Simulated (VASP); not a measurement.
# C₂NH₅: constrained RPA: how the levels kept from screening move one pair's Coulomb integrals

C₂NH₅, molecule in box, 8 atoms in the cell. PBE, constrained RPA for the effective Coulomb interaction; PAW potentials C_GW, N_GW, H_GW (PBE set).

Room added around the molecule (Å): 8; Target states: HOMO and LUMO; Empty bands asked for: 364; Cutoff of the response function (eV): 80.

## Input

INCAR.step1:
```
ENCUT = 420
PREC = Accurate
ISMEAR = -1
SIGMA = 0.02
LASPH = T
EDIFF = 1E-7
GGA = PE
ALGO = Normal
NELM = 150
LWAVE = T
LCHARG = F
```

INCAR.step2, as INCAR.step1 but for:
```
- NELM = 150
+ NELM = 40
+ NELMIN = 12
+ NBANDS = 373
+ LOPTICS = T
```

INCAR.step3:
```
ENCUT = 420
PREC = Accurate
ISMEAR = -1
SIGMA = 0.02
LASPH = T
GGA = PE
ALGO = CRPA
NBANDS = 376
ENCUTGW = 80
PRECFOCK = Fast
LOCALIZED_BASIS = BLOCH
LWAVE = F
LCHARG = F
NTARGET_STATES = 9 10
```

INCAR.step4, as INCAR.step3 but for:
```
+ NCRPA_BANDS = 9 10
```

INCAR.step5 to INCAR.step6 change the same tag again: NCRPA_BANDS = 8 9 10 11, 7 8 9 10 11 12.

KPOINTS:
```
k-points
0
Gamma
  1 1 1
```

POSCAR:
```
H5C2N
1.0
   10.9100000000      0.0000000000      0.0000000000
    0.0000000000     11.2700000000      0.0000000000
    0.0000000000      0.0000000000      9.8600000000
C N H
2 1 5
Direct
    0.4462878100      0.5712821700      0.5022870200
    0.5502566500      0.5035891700      0.5631693700
    0.5534372200      0.3949822600      0.5945385400
    0.4740421600      0.6104037200      0.4054614600
    0.3664436300      0.5147338000      0.4856338800
    0.4201191600      0.6450088700      0.5684533500
    0.6335563700      0.5551153500      0.5826622700
    0.4716773600      0.3549911300      0.5724797100
```

Commands (each step's output is kept before the next begins):
```
cat potpaw_PBE.64/C_GW/POTCAR potpaw_PBE.64/N_GW/POTCAR potpaw_PBE.64/H_GW/POTCAR > POTCAR
cp INCAR.step1 INCAR
mpirun -np 4 vasp_std > vasp.out
cp INCAR.step2 INCAR
mpirun -np 4 vasp_std > vasp.out
cp INCAR.step3 INCAR
mpirun -np 4 vasp_std > vasp.out
rm WFULL*.tmp
cp INCAR.step4 INCAR
mpirun -np 4 vasp_std > vasp.out
rm WFULL*.tmp
cp INCAR.step5 INCAR
mpirun -np 4 vasp_std > vasp.out
rm WFULL*.tmp
cp INCAR.step6 INCAR
mpirun -np 4 vasp_std > vasp.out
```

## Result

- Smallest screened Coulomb mean in the table (eV): 8.28
- Largest (eV): 8.50

The same integrals with different levels kept from screening:

| Transitions left out of the screening | Number of target states | Screened Coulomb mean (eV) | Screened exchange between states (eV) | Bare exchange between states (eV) |
|---|---|---|---|---|
| nothing | 2 | 8.28 | 0.35 | 0.47 |
| HOMO and LUMO (bands 9 to 10) | 2 | 8.28 | 0.39 | 0.47 |
| HOMO-1 to LUMO+1 (bands 8 to 11) | 2 | 8.48 | 0.39 | 0.47 |
| HOMO-2 to LUMO+2 (bands 7 to 12) | 2 | 8.50 | 0.39 | 0.47 |

Target levels:

| Band | Energy (eV) | Occupation |
|---|---|---|
| 9 | -5.82 | 1.00 |
| 10 | -1.02 | 0.00 |

VASP 6.6.1 took 324 s on 4 cores (Intel Xeon Platinum 8488C (Sapphire Rapids)), a shared host.
